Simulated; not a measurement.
Input

```yaml
crystal:
  lattice:
    - [3.1812075108, -1.9166913054, 0.1537331572]
    - [3.1812075108, 1.9166913054, 0.1537331572]
    - [-1.3775409776, 0.0, 7.0866335593]
  atoms:
    - { symbol: F, position: [0.9236106942, 0.5862237664, 0.0928428741] }
    - { symbol: F, position: [0.4137762336, 0.0763893058, 0.4071571259] }
    - { symbol: F, position: [0.0763893058, 0.4137762336, 0.9071571259] }
    - { symbol: F, position: [0.5862237664, 0.9236106942, 0.5928428741] }
hamiltonian:
  xc: pbe
  pseudopotentials:
    kind: paw
    paw:
      F: "pseudopotentials/F.paw"
basis:
  ecutwfc: 420
  fft_grid_basis: typed
kpoints:
  mp_grid: { grid: [9, 9, 4], shift: [0, 0, 0] }
magnetization:
  spin_polarized: false
scf:
  occupations: { method: fermi_dirac, width: 0.05 }
  lower_state_search: "off"
output:
  stress: true
```

Terminal output

```
Engine: dft, x86_64-unknown-linux-gnu
Pseudopotentials: kind: paw
Pseudopotential: F, paw, valence charge 7, recommended cutoff 420 eV (normal) 
Functional definition: PBE
  parameter kappa = 0.804
  parameter beta = 0.06672455060314922
  exchange = pbe_x(kappa = kappa, mu = beta*pi^2/3)
  correlation = pbe_c(beta = beta)
Crystal: 4 atoms, lattice volume = 87.232 Å³
Basis set: ecut = 420 eV, 1711 PW (Γ)
Bands: 18, of which v1, the nominal top of the filled ones, is band 14 counted from 1 (13 counted from 0)
Symmetry: 4 space group operations
Space group: C2/c (ITA 15), of the structure as read, at distance tolerance 4.4e-5 Å
k-points: 95 of 324
Non-local potential: F, projectors of the file, l = 0: 2, l = 1: 2, l = 2: 1
PAW form: soft (Blöchl's): semilocal exchange-correlation on the pseudo side does not see the compensation charge
PAW one-centre angular grid: F, 110 points (default); XC on 64 Gauss nodes
Initial density: superposition of atomic densities (neutral atoms: chi_scale 0, normalization atom), corrected by the library's trained network
Initial wavefunctions: pseudopotential atomic-orbital guess
Functional: x = pbe(κ = 0.804, μ = 0.2195149727645171), c = pbe(β = 0.06672455060314922)
SCF iter   1: F=—  HF=-3222.358371 eV  |F-HF|=—  |Δ(HF+E_count)|=         —  Δρ=2.20e-3  dr2=2.44e-3  ethr=1.77e-3  ⟨swp⟩=4.1  Hψ=7606  notcnv=0
SCF iter   2: F=—  HF=-3222.359595 eV  |F-HF|=—  |Δ(HF+E_count)|=   1.22e-3  Δρ=9.74e-4  dr2=3.49e-4  ethr=8.70e-6  ⟨swp⟩=2.8  Hψ=4060  notcnv=0
SCF iter   3: F=—  HF=-3222.360207 eV  |F-HF|=—  |Δ(HF+E_count)|=   6.12e-4  Δρ=3.18e-4  dr2=4.96e-5  ethr=1.25e-6  ⟨swp⟩=2.0  Hψ=2664  notcnv=0
SCF iter   4: F=—  HF=-3222.360250 eV  |F-HF|=—  |Δ(HF+E_count)|=   4.32e-5  Δρ=4.00e-5  dr2=9.29e-7  ethr=1.77e-7  ⟨swp⟩=2.3  Hψ=2970  notcnv=0
iter 5 did not close the SCF: its close was put off for the readings that it lacked (scf_convergence_deferred on its scf_iter line)
SCF iter   5: F=-3222.360251 eV  HF=-3222.360251 eV  |F-HF|=1.38e-8  |Δ(HF+E_count)|=   4.79e-7  Δρ=1.04e-5  dr2=5.63e-8  ethr=3.32e-9  ⟨swp⟩=2.0  Hψ=2573  notcnv=0
SCF iter   6: F=-3222.360251 eV  HF=-3222.360251 eV  |F-HF|=1.44e-9  |Δ(HF+E_count)|=   1.72e-8  Δρ=1.15e-6  dr2=1.30e-9  ethr=2.01e-10  ⟨swp⟩=1.0  Hψ=5323  notcnv=0
SCF 1 converged in 6 iterations: F = -3222.360251 eV  dr2 = 1.30e-9
SCF converged after 6 iterations
Free energy (F): -3222.360251 eV
Harris-Foulkes:  -3222.360251 eV  (|F-HF|=1.44e-9)
Internal energy: -3222.360251 eV  (E = F + TS)
E sigma→0 (E₀):  -3222.360251 eV
Fermi energy:    -4.137141 eV
--- Per-component energies (eV) ---
  E_band       = -369.943390
  E_kinetic    = 803.835350
  E_local      = -3166.393352  (includes V_loc(G=0)·N_el)
  E_nonlocal   = 293.187376
  E_hartree    = 1177.327031
  E_xc         = -311.607959
  E_vxc        = -398.971530  (∫ρ·V_xc dr)
  E_paw        = -795.676664  (= ΣΔE_a)
  E_vpaw       = -256.262919  (= ΣTr[D̂ρ^β])
  E_aug_tail   = 0.007667  (compensation charges beyond the density's cutoff)
  E_ewald      = -1223.039700
  E_smearing   = -0.000000  (= −TS)
  E_closure    = -0.000000  (closes the sum)
  Σ components = -3222.360251   (vs F -3222.360251, Δ=0.00e0)
--- Stress (GPa, compression-positive) ---
       -0.222178       0.000000       1.062992
        0.000000      -1.710904       0.000000
        1.062987       0.000000      -7.215506
  P = ⅓ Tr σ = -3.0495 GPa (-30.495 kbar)
```

The PBE equation of state behind this (4 atoms in its input) needed 7.4 s on one thread (processor not recorded). The program was a development build.
